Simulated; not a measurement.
AlIn2As3 and its competing phases

Method: DFT PBE, scalar-relativistic, plane waves, PAW. Settings: cutoff 420 eV, Γ-centred meshes spaced at most about 0.3 Å⁻¹, and about 0.25 Å⁻¹ or finer for metals (2π included), Gaussian smearing. No spin polarisation.

Formation energies are uncorrected and refer to the elements' standard structures at the same level.

These are static total energies at zero pressure. The k mesh leaves some 4 meV/atom of noise in the energy of each metallic cell. The reference form of As is held partly by dispersion forces, which this level lacks.

The competitors are the elements and 3 reference phases of this chemical system (from databases or known types: AlAs, In3As, InAs), relaxed at the same level; other known phases may be missing.

The candidate was reached from: Al and In ordered on zinc blende sites.

```cif
data_structure
_symmetry_space_group_name_H-M 'P3m1'
_symmetry_Int_Tables_number 156
_cell_length_a 4.2628
_cell_length_b 4.2628
_cell_length_c 10.4625
_cell_angle_alpha 90.000
_cell_angle_beta 90.000
_cell_angle_gamma 120.000
_cell_volume 164.65
loop_
_atom_site_label
_atom_site_type_symbol
_atom_site_symmetry_multiplicity
_atom_site_Wyckoff_symbol
_atom_site_fract_x
_atom_site_fract_y
_atom_site_fract_z
_atom_site_occupancy
Al1 Al 1 a 0.00000 0.00000 0.00013 1
In1 In 1 b 0.33333 0.66667 0.67236 1
In2 In 1 c 0.66667 0.33333 0.32625 1
As1 As 1 a 0.00000 0.00000 0.76370 1
As2 As 1 b 0.33333 0.66667 0.41785 1
As3 As 1 c 0.66667 0.33333 0.06971 1
```

Q: Into what would it decompose?

A: Its formation energy is -0.300 eV/atom. The lowest competing mixture at this composition is this:

```json
{"phase": "AlAs", "space group": "F-43m (No. 216)", "source": "COD", "share of atoms": "0.3333", "ΔE_f (eV/atom)": "-0.487"}
{"phase": "InAs", "space group": "F-43m (No. 216)", "source": "COD", "share of atoms": "0.6667", "ΔE_f (eV/atom)": "-0.244"}
```

The mixture lies at -0.325 eV/atom, and the candidate lies 25 meV/atom above it (26 meV/atom from unrounded values). The candidate matches no cell in the subsets of the Crystallography Open Database and the Materials Project at hand. Such a margin is small enough for a metastable phase. Checks: phonons real on a 2×2×1 q mesh, imaginary between its points (to 5i cm⁻¹, which can come from the interpolation).
